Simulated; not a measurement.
Computed with an electronic-structure code, DFT PBE, scalar-relativistic, plane waves, PAW. Cutoff 420 eV, Γ-centred meshes of about 0.25 Å⁻¹ or finer for metals and 0.3 Å⁻¹ for insulators (2π included), Gaussian smearing. These runs have no spin polarisation.

All energies are static (0 K, no zero-point motion).

Two relaxed structures of Cu5SnO2:

A.

Space group P6/mmm (No. 191). a = 4.342 Å, b = 4.342 Å, c = 6.166 Å, α = 90.00°, β = 90.00°, γ = 120.00°
| atom | site | symmetry | x | y | z |
| --- | --- | --- | --- | --- | --- |
| Cu | 4h | 3m. | 0.3333 | 0.6667 | 0.8137 |
| Cu | 1a | 6/mmm | 0.0000 | 0.0000 | 0.0000 |
| Sn | 1b | 6/mmm | 0.0000 | 0.0000 | 0.5000 |
| O | 2d | -6m2 | 0.3333 | 0.6667 | 0.5000 |

B.

Space group I4/mmm (No. 139). a = 3.774 Å, b = 3.774 Å, c = 15.291 Å, α = 90.00°, β = 90.00°, γ = 90.00°
```json
{"atom": "Cu", "site": "8g", "symmetry": "2mm.", "x": "0.0000", "y": "0.5000", "z": "0.1447"}
{"atom": "Cu", "site": "2b", "symmetry": "4/mmm", "x": "0.5000", "y": "0.5000", "z": "0.0000"}
{"atom": "Sn", "site": "2a", "symmetry": "4/mmm", "x": "0.0000", "y": "0.0000", "z": "0.0000"}
{"atom": "O", "site": "4e", "symmetry": "4mm", "x": "0.5000", "y": "0.5000", "z": "0.1819"}
```

Task: Which form is favoured at zero pressure, and by what margin per atom?

Result: B is lower, by 27 meV/atom. A has space group P6/mmm (No. 191), 12.6 Å³/atom and no gap on its mesh; B has space group I4/mmm (No. 139), 13.6 Å³/atom and no gap. Counting Cu or Sn atoms around O (for each partner element, those within 1.25 times its shortest distance or 1.15 times the sum of covalent radii, where it is the nearest in units of that sum or under 1.3; a plus sign parts groups by distance over the sum of covalent radii), A has O 2+3 and B has O 4. The lower one is the more open, so pressure narrows the difference. In A, around Cu on a site of symmetry 3m lie 1 O at 1.93 Å, 1 Cu at 2.30 Å, 3 Cu at 2.51 Å and 3 Cu at 2.76 Å; Sn has 6 O at 2.51 Å and 14 Cu at 3.08–3.17 Å; around O lie 2 Cu at 1.93 Å, 3 O at 2.51 Å and 3 Sn at 2.51 Å; 1 more site not described. In B, Cu on a site of symmetry 2mm has 2 O at 1.97 Å, 4 Cu at 2.67 Å, 2 Cu at 2.91 Å and 2 Sn at 2.91 Å; Sn is surrounded by 4 Cu at 2.67 Å and 8 Cu at 2.91 Å; around O lie 4 Cu at 1.97 Å and 1 Cu at 2.78 Å; 1 more site not described. Both come from trial cells of a structure search, whose lowest cell (P-3m1, 14.1 Å³/atom) lies 79 meV/atom below the lower of the two.

The k mesh leaves some 4 meV/atom of noise in the energy of each metallic cell. In P6/mmm, I4/mmm an odd number of electrons in the primitive cell allows no gap without spin; a larger cell or a magnetic state could open one. No Hubbard U is applied to the 3d shell of Cu. Trial moments fell under 0.15 μB along the way in P6/mmm and I4/mmm; another start might hold them. Cells relaxed within their symmetry can be saddle points. Some structure types and database cells were kept out of the candidates from the start, so a known form may be missing.

Cost: 5 of the runs behind this (PBE cell relaxation; inputs of 8 atoms) took 2.6 to 7 min of wall time each (median 3.2 min), on one thread of Intel Xeon Platinum 8488C (Sapphire Rapids). Launch command: `dft run input.yaml --threads 1 --pin off --max-ram 2560MiB --backend cpu --events-out ev --progress --plain --runs-dir out`. The hosts were shared, so the times are rough. The program was a development build.
